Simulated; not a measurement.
# Pressure against volume in BeZn3Se4

The cell was found from a structure generator's guess, not taken from experiment.

Theory: DFT PBE, scalar-relativistic, plane waves, PAW. Cutoff 420 eV, Γ-centred 12×12×2 mesh (8-atom cell), Gaussian smearing of 0.02 eV, no spin polarisation.

```
Be Zn Se
1.0
     3.94874    0.00000    0.00000
    -1.97437    3.41971    0.00000
     0.00000    0.00000   13.03797
Be Zn Se
1 3 4
Cartesian
  0.0000 2.2798 0.0158
  0.0000 2.2798 6.5301
  1.9744 1.1399 3.1624
  1.9744 1.1399 9.9052
  0.0000 2.2798 2.2606
  0.0000 2.2798 9.0014
  1.9744 1.1399 5.6317
  1.9744 1.1399 12.3852
```

The cell was set to several volumes, with shape and atoms relaxed at each where symmetry leaves them free. Pressure is positive in compression, and energies count from the lowest row.

```
row  V (Å³/atom)  P (GPa)  ΔE (meV/atom)  gap on mesh (eV)
  1       19.366    10.04           73.9              2.06
  2       20.027        ?              ?                 ?
  3       20.687     4.22           16.4              1.83
  4       21.347     1.94            3.9              1.71
  5       22.007     0.00            0.0              1.59
  6       22.668    -1.66            3.5              1.48
  7       23.328    -3.07           13.4              1.36
  8       24.208    -4.64           34.7              1.22
```

Problem. Find B = −V·ΔP/ΔV from rows 4 and 6 and from rows 1 and 3, and from the two its slope B′ and its value B0 at zero pressure.

Solution. Rows 4 and 6 give −(21.347 + 22.668)/2 × (-1.66 − (1.94))/(22.668 − 21.347) = 60.0 GPa at a mean pressure of 0.14 GPa. Rows 1 and 3 give −(19.366 + 20.687)/2 × (4.22 − (10.04))/(20.687 − 19.366) = 88.2 GPa at a mean pressure of 7.13 GPa. So B′ = (88.2 − 60.0)/(7.13 − (0.14)) = 4.03 and B0 = 60.0 − 4.03 × (0.14) = 59.4 GPa. A third-order Birch–Murnaghan fit to all the energies gives B0 = 59.7 GPa and B′ = 4.3.

Problem. Estimate the pressure and energy of row 2.

Solution. From row 5, V0 = 22.007 × (1 + (0.00)/59.4) = 22.007 Å³/atom. Murnaghan's form P = (B0/B′)·[(V0/V)^B′ − 1] gives (59.4/4.03) × [(22.007/20.027)^4.03 − 1] = 6.81 GPa; the computed pressure is 6.89 GPa, so the estimate is off by -0.08 GPa. The work of compression from row 3, with the mean of the two pressures, gives ΔE = 16.4 + (6.81 + 4.22)/2 × (20.687 − 20.027)/160.2 × 1000 = 39.1 meV/atom (1 eV/Å³ = 160.2 GPa); the computed value is 39.2 meV/atom.

Problem. Fit the gap against pressure through the other rows and estimate it at the computed pressure of row 2.

Solution. Over the 7 rows the mean pressure is 0.9757 GPa and the mean gap is 1.607 eV. The sums of products of deviations are S_xx = 149.4 and S_xy = 8.453, so the slope is 8.453/149.4 = 0.05658 (r = 0.99, rms misfit 0.05 eV). At 6.89 GPa the line gives 1.607 + (0.05658) × (6.89 − 0.9757) = 1.94 eV. The computed value is 1.94 eV, so the line is off by 0.00 eV, less than the largest miss among the fitted rows (0.07 eV).

Kohn–Sham gaps at this level usually fall short of measured ones. All volumes keep the k mesh of the relaxed cell. A later test with randomly moved atoms came back to the same energy, though modes that don't fit the test's cell weren't probed.

The gap widens at every step of compression, as expected for a tetrahedral, Zn-rich selenide. The conduction-band edge is probably a zone-centre state of antibonding cation-s and Se-s character, which shorter bonds push up faster than the Se-p valence top. The rise is close to linear in volume but flattens with pressure, because the stiffening lattice gives up less volume for each added GPa. A straight line in pressure therefore lies above the computed gaps at both ends and below them in the middle. Its exact hit at row 2 owes much to falling near a crossing of line and curve, and the slope shouldn't be extrapolated or read as the zero-pressure coefficient.

The two estimates of B0, 59.4 and 59.7 GPa, agree well and describe a compressible framework much like ZnSe, with the stiffer Be–Se bonds in the minority. The smooth curve follows a single structural family, so it doesn't show whether a denser, higher-coordinated phase takes over within this pressure range.

Wall-clock times with 8 atoms in the input, where recorded: PBE cell relaxation, 12 s; PBE fixed-volume relaxation (7 runs), 23 to 26 s each. They ran on 4 threads of Intel Xeon 6975P-C (Granite Rapids). Launch command: `dft run input.yaml --threads 4 --pin off --max-ram 8192MiB --backend cpu --events-out ev --progress --plain --runs-dir out`. Each time covers all that its run computed. The hosts were shared, so the times are rough. The program was a development build.
